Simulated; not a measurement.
Relaxed sheet of GdP:

```
Gd P
1.0
     3.88515    0.00000    0.00000
     0.00000    3.88515    0.00000
     0.00000    0.00000   28.00000
Gd P
1 1
Cartesian
  0.0000 0.0000 14.0000
  1.9426 1.9426 14.0000
```

Method: DFT PBE+U+D3(BJ), scalar-relativistic, plane waves, PAW. Cutoff 420 eV; k points 10×10×1 on the computed 2-atom cell (Γ-centred); Gaussian smearing, width 0.10 eV; U_eff Gd 6.00 eV on the f shells (Löwdin-orthogonalised atomic orbitals); collinear spin with starting moments 7.7 -0.1 μB. No periodic images along c.

Atoms relax at each strain; gaps are the least on the k mesh and, where one was run, the band path; stress is positive in compression; a small gap beside an unstrained semimetal counts as not resolved, since a crossing can lie between the k points. Unstrained, the gap is none (metal or semimetal) and the thickness 0.000 Å.

Task: How does it respond to strain along x (y held)?

Result: 
```
strain (%)  ΔE (meV/cell)  σxx (N/m)  σyy (N/m)                        gap
        -2           14.4       1.54       0.74  none (metal or semimetal)
        +2           13.8      -1.42      -0.64  none (metal or semimetal)
        +5           81.0      -3.29      -1.40  none (metal or semimetal)
```

The state reached may not be the lowest one. Spin-orbit coupling is left out, which matters for the bands of heavy elements. The sheet is a generated trial structure of the square type, which may not exist.

The stresses at ±2 % give C11 = 74 N/m along the strain and C12 = 34 N/m across it. The energy's curvature, (ΔE₊ + ΔE₋)/(ε²·A) with A = 15.09 Å², gives 75 N/m for C11.

Wall times with 2 atoms in the input, where recorded: PBE+U+D3(BJ) single point, 2 s; PBE+U+D3(BJ) relaxation (3 runs), 6.9 to 8.8 s each; PBE+U+D3(BJ) cell relaxation, 25 s. They ran on 4 threads of AMD EPYC 9R45 (Zen 5). Launch command: `dft run input.yaml --threads 4 --pin off --max-ram 10240MiB --backend cpu --events-out ev --progress --plain --runs-dir out`. The times give a sense of scale, and aren't a controlled comparison. The hosts were shared, and the program was a development build.
